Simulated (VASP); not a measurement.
# As: local potentials

As, R-3m (no. 166), 2 atoms in the cell. PBE, local potentials; PAW potentials As (PBE set).

## Input

INCAR.step1:
```
SYSTEM = As
ALGO = Normal ; EDIFF = 1E-6
ENCUT = 700 ; GGA = PE
ISMEAR = 0 ; KPAR = 2
LASPH = .True. ; LCHARG = .False.
LREAL = .False. ; LVHAR = .True.
LWAVE = .True. ; NBANDS = 12
NELM = 120 ; PREC = Accurate
SIGMA = 0.05
```

INCAR.step2, as INCAR.step1 but for:
```
- LVHAR = .True.
- LWAVE = .True.
+ ISTART = 1
+ LVTOT = .True.
+ LWAVE = .False.
```

KPOINTS:
```
Automatic mesh
0
Gamma
  12 12 12
  0 0 0
```

POSCAR:
```
As
1.0
    1.8807968987      1.0858785957      3.5140619945
   -1.8807968987      1.0858785957      3.5140619945
    0.0000000000     -2.1717571915      3.5140619945
As
2
Direct
    0.2260000000      0.2260000000      0.2260000000
    0.7740000000      0.7740000000      0.7740000000
```

Commands (each step's output is kept before the next begins):
```
cat potpaw_PBE.64/As/POTCAR > POTCAR
cp INCAR.step1 INCAR
mpirun -np 2 vasp_std > vasp.out
mv LOCPOT LOCPOT.hartree
cp INCAR.step2 INCAR
mpirun -np 2 vasp_std > vasp.out
mv LOCPOT LOCPOT.total
```

## Result

- Top filled level over the potential at the emptiest point (eV): -3.26
- Mean exchange-correlation potential (eV): -9.96
- Exchange-correlation potential at the emptiest point (eV): -5.34

Limits: the top filled level is the valence top on the mesh where the run has a gap and the Fermi level where it has none, and both move with the k mesh.

VASP 6.6.1 took 32 s on 2 cores (Intel Xeon 6975P-C (Granite Rapids)), a shared host.
